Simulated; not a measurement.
# MoN2: properties at the relaxed cell

One table from this session's results is given with a row withheld; the runs are named, their logs left out.

Method: DFT r2SCAN+D3(BJ), scalar-relativistic, plane waves, PAW.

2 further runs of the same task are left out: 2 set aside as unsound or not needed.

### Starting point

It takes space group R3m (No. 160, trigonal). Conventional cell: a = 3.077 Å, b = 3.077 Å, c = 11.573 Å, α = 90.00°, β = 90.00°, γ = 120.00°. Mo (site symmetry 3m) has 6 N at 1.97 to 2.14 Å as nearest neighbours. N (site symmetry 3m) has 1 N at 2.03 Å and 3 Mo at 2.14 Å as nearest neighbours. N (site symmetry 3m) has 3 Mo at 1.97 Å as nearest neighbours.

Coordinates:

```cif
data_structure
_symmetry_space_group_name_H-M 'R3m:H'
_symmetry_Int_Tables_number 160
_cell_length_a 3.0772
_cell_length_b 3.0772
_cell_length_c 11.5732
_cell_angle_alpha 90.000
_cell_angle_beta 90.000
_cell_angle_gamma 120.000
_cell_volume 94.91
loop_
_atom_site_label
_atom_site_type_symbol
_atom_site_symmetry_multiplicity
_atom_site_Wyckoff_symbol
_atom_site_fract_x
_atom_site_fract_y
_atom_site_fract_z
_atom_site_occupancy
Mo1 Mo 3 a 0.66667 0.33333 0.32541 1
N1 N 3 a 0.66667 0.33333 0.09507 1
N2 N 3 a 0.33333 0.66667 0.25285 1
```

It is the result of an earlier relaxation at this level (volume 10.55 Å³/atom; gap on the mesh: none (metal)).

Set-up of the first run:

File input.yaml:

```yaml
crystal:
  lattice:
    - [1.5230707935, 0.8793453314, 3.8187766332]
    - [-1.5230707935, 0.8793453314, 3.8187766332]
    - [0.0, -1.7586906664, 3.8187766324]
  atoms:
    - { symbol: Mo, position: [1.0079184855, 0.0079184855, 0.0079184855] }
    - { symbol: "N", position: [0.238266358, 0.238266358, 0.238266358] }
    - { symbol: "N", position: [0.4138151566, 0.4138151566, 0.4138151566] }
basis:
  ecutwfc: 500
kpoints:
  mp_grid: { grid: [18, 18, 18] }
hamiltonian:
  xc: r2scan
  dispersion: d3bj
scf:
  occupations: { method: gaussian, width: 0.1 }
output:
  forces: true
  stress: true
  eigenvalues: true
  write_density: true
  write_potential: true
  elf: true
  volumetric_format: npy
relax:
  adjacent_minimum: "off"
  f_tol: 0.01
  max_steps: 30
  cell: { stress_tol: 0.1, fix: [volume] }
```

On the command line:

```bash
$ dft run input.yaml --threads 2 --pin off --max-ram 5120MiB --backend cpu --events-out ev --progress --plain --runs-dir out
```

Steps of the session up to this table: Volume × 0.97; The cell scaled to 1.03 of its volume; Volume × 0.94; The cell scaled to 1.06 of its volume; Point at V/V0 = 0.91; The cell scaled to 1.10 of its volume; The cell scaled to 0.88 of its volume.

One of the session's tables, all rows but one given; the rest of the session is left out.

It belongs to the step «Fit of the equation of state». 

| volume (Å³/atom) | energy above the lowest point (meV/atom) | pressure (GPa) |
| --- | --- | --- |
| 9.280 | 95.6 | 29.16 |
| 9.596 | ? | ? |
| 9.913 | 19.1 | 10.91 |
| 10.229 | 4.1 | 4.55 |
| 10.545 | 0.0 | -0.03 |
| 10.862 | 3.2 | -3.00 |
| 11.178 | 10.8 | -4.42 |
| 11.600 | 23.2 | -4.61 |

**Question.** Estimate the row for volume (Å³/atom) = 9.596.

Worked estimate for «energy above the lowest point (meV/atom)». A straight line through the neighbours (9.280, 95.6) and (9.913, 19.1) gives 95.6 + (19.1 − 95.6) × (9.596 − 9.280) / (9.913 − 9.280) = 57.4; a parabola fitted to 3 rows on both sides gives 49.7.

**Answer.** energy above the lowest point (meV/atom): 48.4; pressure (GPa): 19.09. In «energy above the lowest point (meV/atom)» the line misses by +9.0 and the parabola by +1.3.

To keep in mind: Warnings in the runs' records: dispersion damping borrowed.

Wall time of the runs with 3 atoms in the input, where recorded: r2SCAN+D3(BJ) cell relaxation, 67 s on 2 threads of Intel Xeon 6975P-C (Granite Rapids); r2SCAN+D3(BJ) fixed-volume relaxation (7 runs), 2.2 to 4.5 min each on 2 threads of Arm Neoverse V1. Each time covers all that its run computed. The hosts were shared, and the program was a development build.
